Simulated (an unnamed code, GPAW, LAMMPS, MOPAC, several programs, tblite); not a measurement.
**Many methods on one cell: TlBr (honeycomb monolayer)**

A free-standing honeycomb monolayer of TlBr, relaxed with r2SCAN in the unnamed code, was computed with several methods. In-plane lattice: a = 4.360 Å, b = 4.360 Å, γ = 120.0°; thickness between the outer nuclei 1.64 Å. Around Tl lie 3 Br at 3.00 Å; around Br lie 3 Tl at 3.00 Å. Spin-unpolarised throughout. Whether this structure exists isn't addressed.

```cif
data_structure
_symmetry_space_group_name_H-M 'P 1'
_symmetry_Int_Tables_number 1
_cell_length_a 4.3602
_cell_length_b 4.3602
_cell_length_c 24.6000
_cell_angle_alpha 90.000
_cell_angle_beta 90.000
_cell_angle_gamma 120.000
_cell_volume 405.03
loop_
_atom_site_label
_atom_site_type_symbol
_atom_site_fract_x
_atom_site_fract_y
_atom_site_fract_z
_atom_site_occupancy
Tl1 Tl 0.33333 0.66667 0.30009 1
Br1 Br 0.66667 0.33333 0.36658 1
```
Periodic in the plane only; c spans the vacuum.

Gaps and times are for a single point on this cell. Times are rough, from shared hosts (Arm Neoverse N1), and each method has its own mesh and cell size. PM6 (MOPAC), PM7 (MOPAC), GFN1-xTB (tblite), GFN2-xTB (tblite) treat a cluster of cells at its zone centre, which samples few k points: where these miss a band edge, the gap comes out too large for that reason alone. Gaps from k meshes are read at a limited set of points (mesh, symmetry points, PBE's band edges), so each method's own least gap may be somewhat smaller. Force fields have no electrons; where one was fitted to this phase, its volume and modulus reflect the fit. xTB and the PM methods were fitted mostly to molecules, and can miss a solid's gap by electronvolts. Minimal bases can be far off for gaps. GLLB-SC's gap includes the derivative discontinuity. d marks a direct gap, i an indirect one (no mark: not told apart), a dash a value that wasn't computed or didn't pass its checks.

```tsv
method	kind	gap (eV)	atoms computed	processor time
TlBr_msw.poly (LAMMPS)	force field	–	2	–
GFN1-xTB (tblite)	tight binding	4.11	18	–
GFN2-xTB (tblite)	tight binding	6.36	18	–
PM7 (MOPAC)	semi-empirical	7.49	18	–
PM6 (MOPAC)	semi-empirical	5.63	18	–
light PBE (260 eV and a coarse mesh)	light plane-wave	3.07 i	2	5.7 s
PBE/single zeta (GPAW)	small basis	3.07 i	2	–
PBE	semilocal	3.06 i	2	29 s
r2SCAN	semilocal	3.58 i	2	71 s
GLLB-SC (GPAW)	model potential	5.79	2	–
```

Against r2SCAN (3.58 eV) and with closed or daggered gaps left aside, the nearest gap at the points sampled is that of PBE/single zeta (GPAW) (-0.51 eV) and the farthest that of PM7 (MOPAC) (+3.91 eV). r2SCAN is only a yardstick of convenience: semilocal gaps usually lie below measured ones, which GLLB-SC and hybrids aim to mend.

Relaxed on its own, the cell leaves this structure with TlBr_msw.poly (LAMMPS), so no volume is listed.

Spin-orbit coupling is left out; in compounds of Pb, Bi, Tl or Hg it can lower a gap by up to about 1 eV, split its edges or invert the bands.
